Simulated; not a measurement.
**Structures of SiOs3: which is lowest?**

Plane-wave DFT with scalar-relativistic PAW potentials, cutoff 420 eV, Γ-centred meshes chosen by cell and gap, Gaussian smearing with energies taken to zero width. Every cell was relaxed (cell and atoms) in a run of its own, within the symmetry of its start. Functional: PBE.

Relaxed structures (starts from databases or built by putting these elements on another compound's sites):
A. Fm-3m, 4 atoms in the computed cell, a = 6.093 Å; sites (symmetry × multiplicity) Si m-3m × 4, Os -43m × 8 + m-3m × 4; start: built
B. C2/m, 8 atoms in the computed cell, a = 8.398 Å, b = 3.991 Å, c = 7.694 Å, β = 118.8°; sites (symmetry × multiplicity) Si 2/m × 2 + 2/m × 2, Os m × 4 + m × 4 + m × 4; start: built

Problem. Rank them by energy. Could pressure change the order?

Solution.
| structure | group | E − E(lowest) (meV/atom) | V (Å³/atom) | gap on mesh (eV) |
| --- | --- | --- | --- | --- |
| B | C2/m | 0.0 | 14.12 | 0.00 |
| A | Fm-3m | 305 | 14.13 | 0.00 |

B is lowest, 305 meV/atom under A. The two lowest differ in volume by under 3 %, too little for a first-order estimate of what pressure does to that pair (other pairs aren't weighed here); with rigid cells even 3 % in favour of the higher one would need about 115 GPa. Other structures may lie lower than all of these, and vibrations aren't counted.

Spin-orbit coupling is left out, which matters for the bands of heavy elements.

Of two timed runs behind this (PBE cell relaxation; inputs of 4 to 8 atoms), the shorter needed 19 s of wall time and the longer 2.6 min, on one thread of Intel Xeon 6975P-C (Granite Rapids). Launch command: `dft run input.yaml --threads 1 --pin off --max-ram 2560MiB --backend cpu --events-out ev --progress --plain --runs-dir out`. The hosts were shared, so the times are rough. The program was a development build.
